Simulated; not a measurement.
**BiPO₄: ²⁰⁹Bi nuclear quadrupole resonance**

Cell: a COD entry, its atoms then relaxed with PBE in this cell.

Space group P2_1/m (No. 11); a = 4.7100, b = 7.0600, c = 4.8800 Å, β = 96.30°.

| site | Wyckoff | site symmetry | x | y | z |
| --- | --- | --- | --- | --- | --- |
| Bi | 2e | m | 0.1570 | 0.7500 | 0.1366 |
| P | 2e | m | 0.3208 | 0.2500 | 0.3704 |
| O5 | 4f | 1 | 0.1813 | 0.4211 | 0.2064 |
| O9 | 2e | m | 0.2596 | 0.2500 | 0.6778 |
| O11 | 2e | m | 0.6491 | 0.2500 | 0.3782 |

One atom of each set is listed.

Computed with an electronic-structure code: DFT, r2SCAN, plane waves and PAW, scalar-relativistic, 500 eV cutoff, Γ-centred 5×3×4 k-points, Fermi–Dirac smearing 0.02 eV.

²⁰⁹Bi: I = 9/2, Q = -516.0 mb (year-2017 value). Static lattice, zero field.

Problem. The simulated lines lie at 11.3, 11.8, 17.6, 23.1, 24.0 MHz. What are |C_Q|, η and |V_zz| at Bi?

Solution. For I = 9/2 and η = 0 the lines are |C_Q|/24 times 1, 2, 3 and 4; η shifts the lowest up most. At large η the states mix, and weaker lines appear at sums of the main ones; lines under 5 % of the strongest are left out. Here |C_Q| = 146 MHz, η = 0.41 and |V_zz| = 11.71 × 10²¹ V/m². The calculation gives V_zz negative; the lines don't show the sign. The site has 8 O at 2.25–2.80 Å.

The largest force is 0.6 eV/Å, so the atoms aren't at the calculated equilibrium and relaxing them would move these values. Spin–orbit coupling is left out, which by the program's warning shifts gradients at and beside heavy atoms such as Bi by some per cent, and by up to a factor of two. Newer work puts Q(²⁰⁹Bi) near −420 mb, which would lower these couplings by about a fifth.

A run of the calculation behind this (12 atoms in its input) needed 75 s (wall time) on one thread of Arm Neoverse V1. Command: `dft run input.yaml --threads 1 --pin off --max-ram 2560MiB --backend cpu --events-out ev --progress --plain --runs-dir out`. The host was shared, so the time is rough. The program was a development build.
